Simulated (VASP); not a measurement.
The system is NbSiO4.

```
Nb Si O
1.0
     0.00000    3.30176    3.30176
     3.30176    0.00000    3.30176
     3.30176    3.30176    0.00000
Nb Si O
1 1 4
Direct
  0.25000 0.25000 0.25000
  0.00000 0.00000 0.00000
  0.62475 0.62475 0.12574
  0.62475 0.12574 0.62475
  0.12574 0.62475 0.62475
  0.62475 0.62475 0.62475
```

The cell was built by a generator and needn't be a form met in nature.

* Program: VASP 6.6.1
* Task: relaxation of cell and atoms
* Functional: PBE
* Potentials or basis: VASP PAW PBE potentials, release 64 (Nb_sv, Si, O)
* Cutoff: 520 eV
* k mesh: 4 × 4 × 4
* Occupations: gaussian, width 0.15 eV
* Spin: no spin polarisation

At the start: pressure -20.8 GPa; volume 12.00 Å³/atom.

Where does the relaxation end?

Over 3 steps the energy falls by 152.2 meV/atom and the volume is 10.01 Å³/atom (-16.6 %); space group F-43m (No. 216, to 0.05 Å).

The path:
```tsv
step	energy change (eV)	largest force (eV/Å)	pressure (GPa)	volume (Å³)
1	0.0000	0.1259	-20.82	71.99
2	-0.8171	0.0787	10.18	56.94
3	-0.9130	0.0112	0.17	60.04
```

Final structure:
```
Nb Si O
1.0
     0.00000    3.10797    3.10797
     3.10797    0.00000    3.10797
     3.10797    3.10797    0.00000
Nb Si O
1 1 4
Direct
  0.25000 0.25000 0.25000
  0.00000 0.00000 0.00000
  0.62435 0.62435 0.12695
  0.62435 0.12695 0.62435
  0.12695 0.62435 0.62435
  0.62435 0.62435 0.62435
```

Caveat: the k mesh is coarse (spacing up to 0.41 Å⁻¹), so the values aren't converged; the volume moved by over 15 % at a fixed basis, so the end points are rough; an odd number of electrons without spin polarisation forces a metal; a magnetic or distorted state may lie lower.

Run time: the PBE cell relaxation behind this (6 atoms in its input) took 25 s of wall time on one MPI rank of Intel Xeon 6975P-C (Granite Rapids). Launch command: `mpirun -np 1 vasp_std > vasp.out`. The host was shared with other jobs.
